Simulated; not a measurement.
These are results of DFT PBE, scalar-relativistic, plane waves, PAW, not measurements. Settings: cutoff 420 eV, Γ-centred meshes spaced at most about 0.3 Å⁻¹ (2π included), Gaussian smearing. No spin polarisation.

These are static total energies at zero pressure.

Two forms of Zn₂CdSe₃ were relaxed alike.

A.

```
CELL_PARAMETERS angstrom
3.59951 -6.25276 0.00000
3.59951 6.25276 0.00000
-2.36107 0.00000 6.78297
ATOMIC_POSITIONS crystal
Zn 0.70848 0.54239 0.37516
Zn 0.54239 0.70848 0.87516
Zn 0.87047 0.37875 0.87455
Zn 0.37875 0.87047 0.37455
Cd 0.03910 0.21237 0.37656
Cd 0.21237 0.03910 0.87656
Se 0.08211 0.89585 0.48505
Se 0.43657 0.60006 0.50762
Se 0.89585 0.08211 0.98505
Se 0.60006 0.43657 0.00762
Se 0.73105 0.25280 0.50607
Se 0.25280 0.73105 0.00607
```

B.

```
CELL_PARAMETERS angstrom
4.14642 0.00000 0.00000
-2.07321 3.59090 0.00000
0.00000 0.00000 20.59477
ATOMIC_POSITIONS crystal
Zn 0.00000 0.00000 0.15537
Zn 0.00000 0.00000 0.83721
Zn 0.66667 0.33333 0.67796
Zn 0.66667 0.33333 0.99649
Cd 0.00000 0.00000 0.50988
Cd 0.66667 0.33333 0.32798
Se 0.00000 0.00000 0.27575
Se 0.00000 0.00000 0.63958
Se 0.00000 0.00000 0.95808
Se 0.66667 0.33333 0.11736
Se 0.66667 0.33333 0.45723
Se 0.66667 0.33333 0.79885
```

Task: Which form is favoured at zero pressure, and by what margin per atom?

Result: A is lower, by 18 meV/atom. A has Zn and Cd ordered on zinc blende sites, space group Cc (No. 9), 25.4 Å³/atom and a gap of 0.87 eV on its mesh; B has Zn and Cd ordered on wurtzite sites, space group P3m1 (No. 156), 25.6 Å³/atom and a gap of 0.67 eV. In A, around Zn on its first site lie 4 Se at 2.48–2.50 Å; Cd has 4 Se at 2.66–2.67 Å; around Se on its first site lie 2 Zn at 2.48 Å and 2 Cd at 2.66–2.67 Å; 3 more sites not described. In B, Zn on its first site has 4 Se at 2.48–2.52 Å; around Cd on its first site lie 4 Se at 2.63–2.67 Å; Se on its first site has 1 Zn at 2.48 Å and 3 Cd at 2.62 Å; 9 more sites not described. Both come from invented guesses.

Kohn–Sham gaps at this level usually fall short of measured ones. Cells relaxed within their symmetry can be saddle points.
